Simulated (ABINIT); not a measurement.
TiO:

```
CELL_PARAMETERS angstrom
0.00000 2.46929 2.46929
2.46929 0.00000 2.46929
2.46929 2.46929 0.00000
ATOMIC_POSITIONS crystal
Ti 0.00000 0.00000 0.00000
O 0.25000 0.25000 0.25000
```

The cell comes from a database or a generator and needn't be the stable form of this composition.

| Quantity | Value |
| --- | --- |
| Program | ABINIT 10.8.3 (patched build) |
| Task | single point |
| Functional | PBE |
| Potentials or basis | JTH PAW PBE v2.0 |
| Cutoff | 626 eV |
| k mesh | 9 × 9 × 9 |
| Occupations | fermi-dirac, width 0.05 eV |
| Spin | no spin polarisation |

On this cell: pressure -21.5 GPa; largest force zero by symmetry; band gap on the k mesh none (metal or under the smearing width).

The same run follows on a disturbed copy (atoms moved at random, drawn with an rms of 0.05 Å):

```
Ti O
1.0
     0.00000    2.46929    2.46929
     2.46929    0.00000    2.46929
     2.46929    2.46929    0.00000
Ti O
1 1
Direct
  0.00301 0.99962 0.00178
  0.24107 0.24027 0.26952
```

Question: What does the disturbed cell give?

Answer: The energy (extrapolated to zero smearing) moves by -2.2 meV/atom; pressure -21.4 GPa; largest force 0.114 eV/Å; band gap on the k mesh none (metal or under the smearing width).

Forces on the atoms (eV/Å):
```
Ti  -0.028 -0.007  0.110
O    0.028  0.007 -0.110
```

Stress tensor (GPa, compression positive):
```
-21.40  -0.36  -0.04
 -0.36 -21.42   0.06
 -0.04   0.06 -21.25
```

The energy falls, though the first cell shows no forces: that form is unstable against this distortion, unless noise or another electronic state is at work.

Caveats: semilocal functionals often make such compounds metallic where correlation or magnetic order opens a gap, which also shifts bond lengths; so large a pressure means that the cell lies far from this level's equilibrium, or that cutoff or potentials fall short (some runs).

Timing: of two timed runs behind this (PBE single point; inputs of 2 atoms), the shorter took 24 s of wall time and the longer 3.5 min, on one thread of Arm Neoverse V1. Launch command: `abinit run.abi > log 2>&1`. The hosts were shared with other jobs.
